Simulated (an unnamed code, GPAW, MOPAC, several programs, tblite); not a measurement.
**Many methods on one cell: RbH (honeycomb monolayer)**

RbH (honeycomb monolayer), relaxed with r2SCAN in the unnamed code, was computed with several methods. The sheet's in-plane cell has a = 4.769 Å, b = 4.769 Å (γ = 120.0°), and its outermost atoms lie 0.00 Å apart along the normal. Around Rb lie 3 H at 2.75 Å; around H lie 3 Rb at 2.75 Å. The calculation is spin-unpolarised, and the structure need not be a phase that has been made.

```
CELL_PARAMETERS angstrom
4.76904 0.00000 0.00000
-2.38452 4.13011 0.00000
0.00000 0.00000 24.60000
ATOMIC_POSITIONS crystal
Rb 0.33333 0.66667 0.33328
H 0.66667 0.33333 0.33339
```
The sheet repeats along a and b alone.

Gaps and times are for a single point on this cell. Times are rough, from shared hosts (Arm Neoverse V1), and each method has its own mesh and cell size. PM6 (MOPAC): levels, charges or heat of formation failed a check of plausibility, so no values are given. PM6 (MOPAC), PM7 (MOPAC), GFN1-xTB (tblite), GFN2-xTB (tblite) treat a cluster of cells at its zone centre, which samples few k points: where these miss a band edge, the gap comes out too large for that reason alone. Gaps from k meshes are read at a limited set of points (mesh, symmetry points, PBE's band edges), so each method's own least gap may be somewhat smaller. xTB and the PM methods were fitted mostly to molecules, and can miss a solid's gap by electronvolts. Minimal bases can be far off for gaps. GLLB-SC's gap includes the derivative discontinuity. d marks a direct gap, i an indirect one (no mark: not told apart), a dash a value that wasn't computed or didn't pass its checks.

| method | kind | gap (eV) | atoms computed | processor time |
| --- | --- | --- | --- | --- |
| PM7 (MOPAC) | semi-empirical | 8.30 | 8 | – |
| PM6 (MOPAC) | semi-empirical | – | 8 | – |
| GFN1-xTB (tblite) | tight binding | 3.90 | 8 | – |
| GFN2-xTB (tblite) | tight binding | 4.80 | 8 | – |
| light PBE (260 eV and a coarse mesh) | light plane-wave | 2.86 i | 2 | 2.1 s |
| PBE | semilocal | 2.86 i | 2 | 6.2 s |
| PBE/single zeta (GPAW) | small basis | 2.78 i | 2 | – |
| r2SCAN | semilocal | 3.40 i | 2 | 23 s |
| GLLB-SC (GPAW) | model potential | 8.83 | 2 | – |

Against r2SCAN (3.40 eV) and with closed or daggered gaps left aside, the nearest gap at the points sampled is that of GFN1-xTB (tblite) (+0.50 eV) and the farthest that of GLLB-SC (GPAW) (+5.43 eV). r2SCAN is only a yardstick of convenience: semilocal gaps usually lie below measured ones, which GLLB-SC and hybrids aim to mend.
